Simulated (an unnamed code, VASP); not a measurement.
# Al26CN27 (C_Al): VASP beside the unnamed code

Wanted: the spread between two codes on one cell, functional and k mesh. The cell is taken from a series of runs on this material, whose earlier steps may have relaxed, scaled, displaced or heated it; both programs get it as it stands.

Method: plane waves, with VASP 6.6.1 beside it; r2SCAN, in the unnamed code.

### Step 1. Set-up

The cell holds 54 atoms: 26 Al, 27 N and 1 C. Its edges and angles: a = 9.269 Å, b = 9.269 Å, c = 9.269 Å, α = 60.0°, β = 60.0°, γ = 60.0°. It derives from AlN (AlN (F-43m)). Nearest the centre at fractional (0.333, 0.667, 0.667): C54 at 0.55 Å, N44 at 1.86 Å, N41 at 2.11 Å, N35 at 2.12 Å, N43 at 2.12 Å, Al15 at 3.05 Å, Al9 at 3.06 Å, Al17 at 3.06 Å.

As a file:

```
Al N C
1.0
     0.00000    6.55419    6.55419
     6.55419    0.00000    6.55419
     6.55419    6.55419    0.00000
Al N C
26 27 1
Direct
  0.99900 0.99965 0.99933
  0.00052 0.99951 0.33357
  0.99819 0.99718 0.66670
  0.00049 0.33393 0.99918
  0.99972 0.33301 0.33269
  0.00027 0.33359 0.66638
  0.99815 0.66703 0.99688
  0.00026 0.66672 0.33323
  0.00220 0.66823 0.66786
  0.33331 0.99976 0.99935
  0.33369 0.99718 0.33125
  0.32783 0.01166 0.66084
  0.33368 0.33164 0.99683
  0.33339 0.33362 0.33327
  0.33479 0.33588 0.66782
  0.32781 0.66120 0.01126
  0.33482 0.66823 0.33536
  0.66492 0.99830 0.99796
  0.66632 0.99965 0.33205
  0.66626 0.99976 0.66640
  0.66630 0.33243 0.99931
  0.66618 0.33391 0.33352
  0.66381 0.33167 0.66668
  0.66625 0.66680 0.99934
  0.66386 0.66703 0.33123
  0.67827 0.66120 0.66083
  0.08246 0.08329 0.08293
  0.08308 0.08446 0.41608
  0.08251 0.08387 0.74947
  0.08306 0.41642 0.08415
  0.08357 0.41691 0.41657
  0.08323 0.41669 0.74959
  0.08248 0.74982 0.08353
  0.08325 0.74993 0.41631
  0.05366 0.76119 0.76088
  0.41525 0.08329 0.08288
  0.41646 0.08390 0.41554
  0.41571 0.07985 0.74881
  0.41645 0.41590 0.08356
  0.41659 0.41668 0.41628
  0.42770 0.38769 0.76071
  0.41571 0.74926 0.07934
  0.42781 0.76112 0.38699
  0.41533 0.74851 0.74823
  0.74929 0.08270 0.08233
  0.74988 0.08327 0.41557
  0.74979 0.08333 0.74828
  0.74985 0.41600 0.08288
  0.75117 0.41641 0.41606
  0.75057 0.41589 0.74945
  0.74980 0.74864 0.08292
  0.75056 0.74982 0.41550
  0.74619 0.74926 0.74881
  0.35746 0.69120 0.69059
```

### Step 2. The unnamed code: single point, r2SCAN

The unnamed code runs on its PAW soft_1 files.

With cell and atoms fixed, the geometry can't cause a difference; cores, projectors, grids and the points listed under the comparison can.

input.yaml

```yaml
crystal:
  checkpoint: "../qm1.relax.run"
  host: checkpoint
basis:
  ecutwfc: 500
  xc_grid: 2
hamiltonian:
  xc: r2scan
  pseudopotentials: { kind: paw, paw: { folder: soft_1 } }
kpoints:
  mp_grid: { grid: [2, 2, 2], shift: [0.5, 0.5, 0.5] }
scf:
  occupations: { method: fermi_dirac, width: 0.01 }
  max_iter: 60
output:
  forces: true
  eigenvalues: true
  charged_corrections: { defect_position: [0.333333, 0.666667, 0.666667] }
checkpoint:
  read: "../qm1.relax.run"
  write: "../qm1.point_neutral.run"
  compress: false
  write_wavefunctions: false
  write_every: 100000
magnetization:
  spin_polarized: true
  initial_magnetization: 1
  spin_locking: { lock_magnetization: hard }
```

Command:

```
$ dft run input.yaml --threads 4 --pin off --max-ram 7536MiB --backend cpu --events-out ev --progress --plain --runs-dir out
```

Numbers of over 12 decimals in the logs are rounded to 6 here.

The log of the run:

```text
Warning: This run holds its total moment fixed (magnetization.spin_locking.lock_magnetization: hard) and mixes its density by anderson or broyden (scf.mixing.algorithm, typed or taken by auto). Slabs with a fixed moment have converged under broyden above another state at the same moment, at the default mixing steps and at smaller ones, and under scf.lower_state_search: standard, light or off a state that such a mixer [...]
checkpoint.read: neither the saved density nor the saved orbitals are used: the state is of another total charge, and does not settle where this run's electrons and spins go. The run starts from its atoms. Which states do: the manual's quickstart, A charge series.
crystal.checkpoint: the structure is that of <dir>, a `relax` run, at its step 13: its result, under r2scan at a charge of -1 e; 54 atoms read, 0 with a starting moment; this deck's charge is 0 e; no density is read with it (checkpoint.read); crystal.structure_sha256 for this input is
Engine: dft, aarch64-unknown-linux-gnu
Pseudopotentials: kind: paw
Pseudopotential: Al, paw, valence charge 3, recommended cutoff 500 eV (meta_gga), soft_1/Al.paw
Pseudopotential: N, paw, valence charge 5, recommended cutoff 500 eV (meta_gga), soft_1/N.paw
Pseudopotential: C, paw, valence charge 4, recommended cutoff 500 eV (meta_gga), soft_1/C.paw
Functional definition: r2SCAN
  parameter k0 = 0.174
  parameter k1 = 0.065
  parameter a1 = 4.9479
  exchange = r2scan_x(k0 = k0, k1 = k1, a1 = a1)
  correlation = r2scan_c
Crystal: 54 atoms, lattice volume = 563.102 Å³
Basis set: ecut = 500 eV, 14331 PW (Γ), exchange–correlation on 144×144×144 points (8 copies of the dense FFT grid, shifted against one another)
Bands: 163, of which v1, the nominal top of the filled ones, is band 109 counted from 1 (108 counted from 0)
Symmetry: 1 space group operations
Space group: P1 (ITA 1), of the structure as read, at distance tolerance 8.3e-5 Å
Magnetic group: BNS 1.1 (UNI 1), of the structure as read, at distance tolerance 8.3e-5 Å
k-points: 4 of 8 (time reversal used)
Non-local potential: Al, projectors of the file, l = 0: 2, l = 1: 2, l = 2: 1
Non-local potential: N, projectors of the file, l = 0: 2, l = 1: 2, l = 2: 1
Non-local potential: C, projectors of the file, l = 0: 2, l = 1: 2, l = 2: 1
PAW form: soft (Blöchl's): semilocal exchange-correlation on the pseudo side does not see the compensation charge
PAW frozen core: Al, regenerated for the run's functional (the file was generated under x = pbe(κ = 0.804, μ = 0.219515), c = pbe(β = 0.066725))
PAW frozen core: N, regenerated for the run's functional (the file was generated under x = pbe(κ = 0.804, μ = 0.219515), c = pbe(β = 0.066725))
PAW frozen core: C, regenerated for the run's functional (the file was generated under x = pbe(κ = 0.804, μ = 0.219515), c = pbe(β = 0.066725))
PAW one-centre angular grid: Al, 302 points (default); XC on 160 Gauss nodes
PAW one-centre angular grid: N, 302 points (default); XC on 160 Gauss nodes
PAW one-centre angular grid: C, 302 points (default); XC on 219 of its mesh's 2255 points in the sphere
Initial density: superposition of atomic densities (chi_scale 0.1, normalization cell, long waves kept (reshape's long-wave potential 0.07 eV rms))
Starting moments: Σ|m| = 1 μB on 54 of 54 sites
Initial wavefunctions: pseudopotential atomic-orbital guess
Functional: x = r2scan, c = r2scan; τ floored in thin density (d = 2e-4 eV/Å³)
SCF iter   1: F=—  HF=-24797.825367 eV  |F-HF|=—  |Δ(HF+E_count)|=         —  Δρ=6.89e-2 (↑6.83e-2 ↓6.89e-2)  dr2=1.34e2  dr2_τ=3.71e0  dr2_m=2.77e-1  M=1.000 μB ∫|m|=1.015 μB  β_m=1.20  ethr=3.10e-3  ⟨swp⟩=5.2  Hψ=5500  notcnv=0  defer=226
preconditioner: auto → Resta (q_TF=auto, 2.327 Å⁻¹)  ε∞=3.3  [insulator: Δε(μ)=2.300 eV  Ē_g=15.178 eV  σ=0.010 eV  W_gap=1.00  n_scr=112 (ndim 8)  ℏωp=23.1 eV  f_vac=0.000  D(μ)=0.00/eV (n_scr^D=0)  ε∞_Penn≈3.3]
spin=Collinear: Resta preconditioning applied to the charge; magnetization (m = ρ↑ − ρ↓) channel mixes plain (no charge-response kernel on spin).
SCF iter   2: F=—  HF=-24771.890555 eV  |F-HF|=—  |Δ(HF+E_count)|=    2.59e1  Δρ=3.50e-2 (↑3.50e-2 ↓3.48e-2)  dr2=3.45e1  dr2_τ=3.14e-1  dr2_m=7.62e-3  M=1.000 μB ∫|m|=1.147 μB  β_m=1.20  ethr=3.10e-3  ⟨swp⟩=3.0  Hψ=2452  notcnv=0  defer=396  κ⁻¹=1.0e0(r=1)
[...]
atom   6  N     -0.25879869     0.03825952    -0.18762830
  atom   7  Al     0.04145400     0.04217340    -0.18020921
  atom   8  N     -0.16364713    -0.16585648     0.17700790
  atom   9  Al     0.10706575     0.10549876     0.10483443
  atom  10  N     -0.04200424    -0.04001760    -0.03962453
  atom  11  Al    -0.03548215    -0.03724798     0.08808040
  atom  12  N      0.08767262     0.08850927     0.22718693
  atom  13  Al     0.53082413     0.81741009    -0.42278125
  atom  14  N     -0.26029968    -0.18588600     0.03673793
  atom  15  Al    -0.03606032     0.08912379    -0.03815914
  atom  16  N      0.08790333     0.22775605     0.08976623
  atom  17  Al    -0.73470488    -0.47038887    -0.46968816
  atom  18  N     -0.60512858     0.86172694     0.86259726
  atom  19  Al     0.09793610    -0.14999593    -0.14691958
  atom  20  N     -0.18268759    -0.02509120    -0.02464418
  atom  21  Al     0.81700797    -0.42397282     0.53126986
  atom  22  N     -0.18895036     0.03723372    -0.25876455
  atom  23  Al     0.35493402    -0.36975646     0.35319009
  atom  24  N      0.13249871     0.09368019     0.13487826
  atom  25  Al     0.81381085     0.52919422    -0.42246539
  atom  26  N     -0.18936283    -0.25815646     0.03671475
  atom  27  Al     0.08931018    -0.03701985    -0.03769859
  atom  28  N      0.22640445     0.08640974     0.08735750
  atom  29  Al    -0.46899956    -0.72670274    -0.47067571
[...]
atom  47  Al    -0.42463437     0.53016602     0.81429437
  atom  48  N      0.03902582    -0.25789810    -0.18906973
  atom  49  Al    -0.14687381     0.09508939    -0.14886039
  atom  50  N     -0.02383080    -0.18053997    -0.01998503
  atom  51  Al    -0.42344214     0.81659273     0.52852412
  atom  52  N      0.03802044    -0.18656628    -0.25987045
  atom  53  Al    -0.37347450     0.35292329     0.35383558
  atom  54  N      0.08905621     0.14005231     0.13574802
  max |Σ_I F_I| component: 2.08e-2 eV/Å
--- Band table (eV; the first three rows and the last of 8) ---
  k-point 0 ↑: bands = [... 105 lower, 6.4214, 6.7790, 6.7799, 7.5584, 10.0744, 10.0765, 11.7356, 11.9724, ... 50 higher]
  k-point 1 ↑: bands = [... 105 lower, 6.3403, 6.4004, 6.7392, 7.9586, 9.9491, 10.1322, 11.3270, 12.0831, ... 50 higher]
  k-point 2 ↑: bands = [... 105 lower, 6.3400, 6.4008, 6.7387, 7.9576, 9.9484, 10.1334, 11.3272, 12.0833, ... 50 higher]
  k-point 3 ↓: bands = [... 105 lower, 6.4390, 6.5258, 7.1369, 9.0682, 10.2743, 10.5469, 11.4151, 12.1172, ... 50 higher]
```

Elapsed: 1.7 min, on 4 threads of Arm Neoverse V1, shared host; peak memory 2.9 GiB.

### Step 3. VASP: single point, r2SCAN

The same cell, functional, mesh and smearing now go to VASP, with its own data sets.

Lines of VASP's logs that name or quote its potential files are left out.

INCAR

```
SYSTEM = Al26CN27
PREC = Accurate
ENCUT = 580
EDIFF = 1E-06
NELM = 200
ISMEAR = -1
SIGMA = 0.01
LREAL = Auto
ALGO = Normal
METAGGA = R2SCAN
LASPH = .TRUE.
NBANDS = 152
ISPIN = 2
MAGMOM = -0 0 -0 0 -0 -0 -0 -0 0 -0 -0 -0 -0 -0 0 -0 0 -0 -0 -0 -0 0 -0 -0 -0 -0 0 -0 -0 -0 -0 0 -0 0 0.18 0.01 -0 0.01 -0 0 0.18 0.01 0.18 0 -0 0 0.01 -0 -0 -0 0.01 -0 0.01 0.12
LORBIT = 11
LWAVE = .FALSE.
LCHARG = .FALSE.
ISIF = 2
ISYM = 0
NUPDOWN = 1
GGA_COMPAT = .FALSE.
LMIXTAU = .TRUE.
KPAR = 4
```

POSCAR

```
Al26CN27
1.0
    0.0000000000      6.5541898631      6.5541898631
    6.5541898631      0.0000000000      6.5541898631
    6.5541898631      6.5541898631      0.0000000000
Al N C
26 27 1
Direct
    0.9990029142      0.9996461926      0.9993261300
    0.0005206489      0.9995069864      0.3335665934
    0.9981862870      0.9971831937      0.6666958178
    0.0004945399      0.3339314847      0.9991829181
    0.9997166079      0.3330113827      0.3326933072
    0.0002711459      0.3335869046      0.6663767555
    0.9981477064      0.6670289321      0.9968813046
    0.0002646083      0.6667194628      0.3332341099
    0.0022037092      0.6682267990      0.6678592838
    0.3333053061      0.9997637091      0.9993545921
    0.3336941781      0.9971836277      0.3312469974
    0.3278290439      0.0116579166      0.6608438744
    0.3336772756      0.3316443004      0.9968315719
    0.3333933401      0.3336193242      0.3332669490
    0.3347935436      0.3358770196      0.6678245774
    0.3278147586      0.6612020239      0.0112604318
    0.3348202930      0.6682294061      0.3353582267
    0.6649184902      0.9983015641      0.9979585071
    0.6663183177      0.9996518253      0.3320514659
    0.6662644182      0.9997592623      0.6663956180
    0.6663032597      0.3324274334      0.9993087599
    0.6661838279      0.3339068495      0.3335242212
    0.6638058535      0.3316656134      0.6666826125
    0.6662528465      0.6668025843      0.9993403546
    0.6638618777      0.6670265460      0.3312337863
    0.6782666573      0.6612011480      0.6608270074
    0.0824564577      0.0832949678      0.0829340231
    0.0830779434      0.0844592764      0.4160773691
    0.0825066121      0.0838704168      0.7494682857
    0.0830637352      0.4164190494      0.0841483485
    0.0835739403      0.4169076753      0.4165695844
    0.0832336748      0.4166853690      0.7495930248
    0.0824844027      0.7498205856      0.0835258005
    0.0832501020      0.7499305218      0.4163054945
    0.0536614023      0.7611897443      0.7608793450
    0.4152461263      0.0832932337      0.0828844698
    0.4164636622      0.0839042656      0.4155356850
    0.4157088459      0.0798453969      0.7488141831
    0.4164532811      0.4159028721      0.0835647070
    0.4165926710      0.4166849068      0.4162845631
    0.4276975843      0.3876913601      0.7607085791
    0.4157057596      0.7492581854      0.0793363954
    0.4278141924      0.7611166306      0.3869886597
    0.4153257313      0.7485099985      0.7482278421
    0.7492939619      0.0826958342      0.0823321256
    0.7498797064      0.0832667227      0.4155712045
    0.7497902396      0.0833343675      0.7482756445
    0.7498515229      0.4160028925      0.0828812826
    0.7511693790      0.4164148997      0.4160618442
    0.7505700349      0.4158876723      0.7494488243
    0.7497971525      0.7486419477      0.0829191495
    0.7505599686      0.7498166594      0.4154970749
    0.7461930896      0.7492583311      0.7488099966
    0.3574646886      0.6911990737      0.6905914667
```

KPOINTS

```
Points of the shifted mesh
8
Reciprocal
 0.2500000000  0.2500000000  0.2500000000 1
 0.2500000000  0.2500000000  0.7500000000 1
 0.2500000000  0.7500000000  0.2500000000 1
 0.2500000000  0.7500000000  0.7500000000 1
 0.7500000000  0.2500000000  0.2500000000 1
 0.7500000000  0.2500000000  0.7500000000 1
 0.7500000000  0.7500000000  0.2500000000 1
 0.7500000000  0.7500000000  0.7500000000 1
```

Potentials, in the order of the species: Al, N and C (PBE family, release 64).

Command:

```
$ mpirun -np 8 vasp_std
```

The log of the run:

```text
[banner, memory and clock lines left out]
running    8 mpi-ranks, on    1 nodes
[...]
|                                                                             |
|           W    W    AA    RRRRR   N    N  II  N    N   GGGG   !!!           |
|           W    W   A  A   R    R  NN   N  II  NN   N  G    G  !!!           |
|           W    W  A    A  R    R  N N  N  II  N N  N  G       !!!           |
|           W WW W  AAAAAA  RRRRR   N  N N  II  N  N N  G  GGG   !            |
|           WW  WW  A    A  R   R   N   NN  II  N   NN  G    G                |
|           W    W  A    A  R    R  N    N  II  N    N   GGGG   !!!           |
|                                                                             |
|     For optimal performance we recommend to set                             |
|       NCORE = 2 up to number-of-cores-per-socket                            |
|     NCORE specifies how many cores store one orbital (NPAR=cpu/NCORE).      |
|     This setting can greatly improve the performance of VASP for DFT.       |
[...]
|                                                                             |
|     You enforced a specific xc type in the INCAR file but a different       |
|     [... a line on the potential file left out ...]
|     I HOPE YOU KNOW WHAT YOU ARE DOING!                                     |
|                                                                             |

 LDA part: xc-table for (None), standard interpolation
 POSCAR, INCAR and KPOINTS ok, starting setup
[...]
entering main loop
       N       E                     dE             d eps       ncg     rms          rms(c)
DAV:   1     0.855480726435E+03    0.85548E+03   -0.11093E+05  4864   0.145E+03
DAV:   2    -0.519757376898E+03   -0.13752E+04   -0.13094E+04  5992   0.294E+02
DAV:   3    -0.627411703428E+03   -0.10765E+03   -0.10665E+03  5896   0.884E+01
DAV:   4    -0.629050751847E+03   -0.16390E+01   -0.16345E+01  5664   0.115E+01
[...]
DAV:  18    -0.510730064307E+03   -0.22111E-05   -0.10764E-05  5760   0.135E-02    0.535E-03
DAV:  19    -0.510730089236E+03   -0.24928E-04   -0.59307E-06  5328   0.989E-03    0.410E-03
DAV:  20    -0.510730089928E+03   -0.69192E-06   -0.64098E-07  3136   0.270E-03
   1 F= -.51073009E+03 E0= -.51073009E+03  d E =-.692032E-11  mag=     1.0000
```

OUTCAR, selected parts (step 3):

```text
  FREE ENERGIE OF THE ION-ELECTRON SYSTEM (eV)
  ---------------------------------------------------
  free  energy   TOTEN  =      -510.7300899275 eV

  energy  without entropy=     -510.7300899275  energy(sigma->0) =     -510.73008993

 magnetization (x)
# of ion       s       p       d       tot
------------------------------------------
    1       -0.000   0.000   0.000   0.000
    2       -0.000   0.000   0.000  -0.000
    3       -0.001  -0.001   0.000  -0.002
    4       -0.000   0.000   0.000  -0.000
    5       -0.000  -0.000   0.000  -0.000
    6       -0.000  -0.000   0.000  -0.000
    7       -0.001  -0.001   0.000  -0.002
    8       -0.000  -0.000   0.000  -0.000
    9       -0.001  -0.000   0.000  -0.001
   10       -0.000  -0.000   0.000  -0.000
   11       -0.001  -0.001   0.000  -0.002
   12       -0.000  -0.001   0.000  -0.001
   13       -0.001  -0.001   0.000  -0.002
[...]
--------------------------------------------------
tot          0.152   0.625   0.000   0.777
```

The run ends at a pressure of 1.10 GPa, with forces up to 1.5 eV/Å.

### Step 4. Differences

Known differences besides the potentials themselves: VASP starts from the moments at which the unnamed code ended; VASP keeps PBE cores, the unnamed code makes them for the functional; the cutoff is 500 eV in the unnamed code and 580 eV in VASP (PREC = Accurate, projectors in real space); site moments are counted in spheres of each program's own size. Total energies have different zeros and are not compared.

Both answers:

```tsv
quantity	unnamed code	VASP	difference
total moment, fixed by the input (μB)	1.00	1.00	0.00
moment on C54 (μB)	0.12	0.20	-0.08
moment on N35 (μB)	0.18	0.18	0.00
moment on N43 (μB)	0.18	0.18	0.00
moment on N41 (μB)	0.18	0.18	0.00
```

Forces on 9 of the 54 atoms, those with the largest forces and the largest differences (eV/Å; atoms numbered as in POSCAR):

```tsv
atom	unnamed code x, y, z	VASP x, y, z
Al3	0.536, -0.427, 0.818	0.545, -0.426, 0.823
Al11	0.817, -0.424, 0.531	0.825, -0.431, 0.538
Al16	0.357, 0.354, -0.370	0.344, 0.346, -0.353
Al23	-0.425, 0.530, 0.814	-0.428, 0.545, 0.818
N35	-0.605, 0.862, 0.863	-0.608, 0.861, 0.863
N41	0.858, -0.608, 0.856	0.858, -0.610, 0.856
N43	0.864, 0.858, -0.606	0.863, 0.857, -0.608
N44	-0.977, -0.992, -0.984	-0.833, -0.846, -0.839
C54	-0.401, -0.387, -0.396	-0.534, -0.522, -0.531
```

The forces differ by 27 meV/Å r.m.s., which is 7.5 % of the r.m.s. force of 0.365 eV/Å (both taken over all components).

### Step 5. Outcome

| Item | Value |
| --- | --- |
| r.m.s. force difference (single point, r2SCAN) | 7.5 % of the r.m.s. force |

**Reading.** The r.m.s. force difference is 7.5 % of the r.m.s. force (single point, r2SCAN), beyond the 3 % picked in this series as the mark of a large difference. What causes the difference of the single point, r2SCAN pair stays open here. How closely two codes agree says nothing of how well the functional describes the real material.

[Lines on the potential files, build, host, timing and source positions are cut from VASP's logs without a mark.]

[Logs are printed without paths, hosts, clocks, repeated set-up lines and the standing remarks that a program may print on its own settings, such as how far it seeks lower states.]

[Hosts, paths, dates, database ids (printed as entryN), source tags and the programs' standing remarks are cut or masked in the printed files.]

[VASP runs that did not converge can be left out without a line of their own.]
